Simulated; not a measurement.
## Relaxing an invented Si7B structure

The calculation used DFT PBE, scalar-relativistic, plane waves, PAW. Cutoff 420 eV, Gaussian smearing, Γ-centred meshes. Cell and atoms relax first on a coarse mesh, the cell is then made exact in the group found at 0.06 to 0.08 Å, and last on a converged mesh; the steps can't lower the symmetry of their start. No spin polarisation.

The guess for Si7B was proposed by analogy with related compounds (P-4m2, No. 115). Its size is a guess.

```
Si B
1.0
     3.72000    0.00000    0.00000
     0.00000    3.72000    0.00000
     0.00000    0.00000   10.50000
Si B
7 1
Direct
  0.00000 0.00000 0.50000
  0.00000 0.50000 0.37500
  0.50000 0.00000 0.62500
  0.00000 0.50000 0.89000
  0.50000 0.00000 0.11000
  0.50000 0.50000 0.76000
  0.50000 0.50000 0.24000
  0.00000 0.00000 0.00000
```

Formation energies are uncorrected and refer to the elements' standard structures at the same level.

Question: Where does the relaxation end?

Answer: The symmetry stays P-4m2 (No. 115). The volume per atom grows by 0.6 %, from 18.2 to 18.3 Å³. The shortest distance goes from 2.19 Å (Si–B) to 2.10 Å (Si–B). Conventional cell: a = 3.701 Å, c = 10.669 Å. Si on a site of symmetry -4m2 is surrounded by 4 Si at 2.34 Å; Si on a site of symmetry 2mm is surrounded by 4 Si at 2.32–2.34 Å; Si on a second site of symmetry 2mm has 2 B at 2.10 Å and 2 Si at 2.38 Å; Si on a third site of symmetry 2mm is surrounded by 4 Si at 2.32–2.38 Å; B is surrounded by 4 Si at 2.10 Å.

```yaml
crystal:
  lattice:
    - [3.70147, 0.00000, 0.00000]
    - [0.00000, 3.70147, 0.00000]
    - [0.00000, 0.00000, 10.66894]
  atoms:
    - { symbol: Si, position: [0.00000, 0.00000, 0.50000] }
    - { symbol: Si, position: [0.00000, 0.50000, 0.36564] }
    - { symbol: Si, position: [0.50000, 0.00000, 0.63436] }
    - { symbol: Si, position: [0.00000, 0.50000, 0.90652] }
    - { symbol: Si, position: [0.50000, 0.00000, 0.09348] }
    - { symbol: Si, position: [0.50000, 0.50000, 0.76588] }
    - { symbol: Si, position: [0.50000, 0.50000, 0.23412] }
    - { symbol: B, position: [0.00000, 0.00000, 0.00000] }
```

Question: How does it come out in energy, and is it a metal?

Answer:

- Formation energy: +0.13 eV/atom
- Gap on the 8×8×4 mesh of the 8-atom cell: 0 eV (a metal)

It can't be a ground state, since the elements alone are lower.

The last run used Gaussian smearing of 0.10 eV. The cell is a metal run without spin; a magnetic state may lie lower. A later test with randomly moved atoms came back to the same energy, though modes that don't fit the test's cell weren't probed. Another cell of the same search, in P-43m, lies 19 meV/atom lower, so this cell isn't the stable form at this level.

Timing: 3 of the runs behind this (PBE cell relaxation; inputs of 8 atoms) needed 9.9 to 29 s of wall time each, on one thread of AMD EPYC 9R45 (Zen 5). Launch command: `dft run input.yaml --threads 1 --pin off --max-ram 2560MiB --backend cpu --events-out ev --progress --plain --runs-dir out`. The hosts were shared, so the times are rough. The program was a development build.
